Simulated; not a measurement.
Method: DFT PBE, scalar-relativistic, plane waves, PAW. All cells share a 420 eV cutoff and Γ-centred k meshes spaced at most about 0.3 Å⁻¹ (2π included). No spin polarisation in the final relaxations.

All energies are static (0 K, no zero-point motion). All come from trial cells, and lower structures may exist.

**Question.** Which of these relaxed structures of BeH2 is the lowest in energy?
1.

```cif
data_structure
_symmetry_space_group_name_H-M 'Cc'
_symmetry_Int_Tables_number 9
_cell_length_a 7.2630
_cell_length_b 12.5523
_cell_length_c 4.0868
_cell_angle_alpha 90.000
_cell_angle_beta 90.145
_cell_angle_gamma 90.000
_cell_volume 372.58
loop_
_atom_site_label
_atom_site_type_symbol
_atom_site_symmetry_multiplicity
_atom_site_Wyckoff_symbol
_atom_site_fract_x
_atom_site_fract_y
_atom_site_fract_z
_atom_site_occupancy
Be1 Be 4 a 0.66600 0.21776 0.28973 1
Be2 Be 4 a 0.49494 0.94180 0.66300 1
Be3 Be 4 a 0.33915 0.77712 0.79061 1
H1 H 4 a 0.32021 0.76703 0.13912 1
H2 H 4 a 0.68903 0.22380 0.63853 1
H3 H 4 a 0.50513 0.27838 0.20472 1
H4 H 4 a 0.67106 0.10550 0.22736 1
H5 H 4 a 0.32396 0.88923 0.73176 1
H6 H 4 a 0.49074 0.95589 0.31418 1
```

2.

```cif
data_structure
_symmetry_space_group_name_H-M 'P-62c'
_symmetry_Int_Tables_number 190
_cell_length_a 6.8807
_cell_length_b 6.8807
_cell_length_c 4.4708
_cell_angle_alpha 90.000
_cell_angle_beta 90.000
_cell_angle_gamma 120.000
_cell_volume 183.31
loop_
_atom_site_label
_atom_site_type_symbol
_atom_site_symmetry_multiplicity
_atom_site_Wyckoff_symbol
_atom_site_fract_x
_atom_site_fract_y
_atom_site_fract_z
_atom_site_occupancy
Be1 Be 6 h 0.88115 0.35572 0.25000 1
H1 H 6 g 0.00000 0.33916 0.00000 1
H2 H 6 h 0.86507 0.55335 0.25000 1
```

3.

```cif
data_structure
_symmetry_space_group_name_H-M 'P4_2/mcm'
_symmetry_Int_Tables_number 132
_cell_length_a 7.1830
_cell_length_b 7.1830
_cell_length_c 4.6363
_cell_angle_alpha 90.000
_cell_angle_beta 90.000
_cell_angle_gamma 90.000
_cell_volume 239.22
loop_
_atom_site_label
_atom_site_type_symbol
_atom_site_symmetry_multiplicity
_atom_site_Wyckoff_symbol
_atom_site_fract_x
_atom_site_fract_y
_atom_site_fract_z
_atom_site_occupancy
Be1 Be 8 n 0.31392 0.92837 0.50000 1
H1 H 4 f 0.50000 0.00000 0.50000 1
H2 H 8 l 0.22189 0.00000 0.25000 1
H3 H 4 i 0.27739 0.72261 0.50000 1
```

4.

```cif
data_structure
_symmetry_space_group_name_H-M 'P6_5'
_symmetry_Int_Tables_number 170
_cell_length_a 6.7495
_cell_length_b 6.7495
_cell_length_c 4.1558
_cell_angle_alpha 90.000
_cell_angle_beta 90.000
_cell_angle_gamma 120.000
_cell_volume 163.96
loop_
_atom_site_label
_atom_site_type_symbol
_atom_site_symmetry_multiplicity
_atom_site_Wyckoff_symbol
_atom_site_fract_x
_atom_site_fract_y
_atom_site_fract_z
_atom_site_occupancy
Be1 Be 6 a 0.61147 0.00604 0.99372 1
H1 H 6 a 0.48229 0.07837 0.80435 1
H2 H 6 a 0.83920 0.19358 0.00154 1
```

**Answer.** 1. It has space group Cc (No. 9); the next, 2, with space group P-62c (No. 190), lies 15 meV/atom higher. Counting H atoms around Be (those within 1.25 times the shortest such distance or 1.15 times the sum of covalent radii), the lowest and the next both have Be 4.

With hydrogen, zero-point motion can shift such differences by 10 meV/atom or more. Cells relaxed within their symmetry can be saddle points. The Cc cell of BeH2 came from shaking the P-62c one. The part of the Crystallography Open Database at hand lists BeH2 in space group No. 72, which no cell shown has. Some candidate types were left out of the draw beforehand, so a known form may be missing.

Timing: 4 of the runs behind this (PBE cell relaxation; inputs of 18 to 24 atoms) took 31 to 65 s of wall time each, on one thread of various Arm Neoverse and Intel Xeon processors. Launch command: `dft run input.yaml --threads 1 --pin off --max-ram 2560MiB --backend cpu --events-out ev --progress --plain --runs-dir out`. The hosts were shared, so the times are rough. The program was a development build.
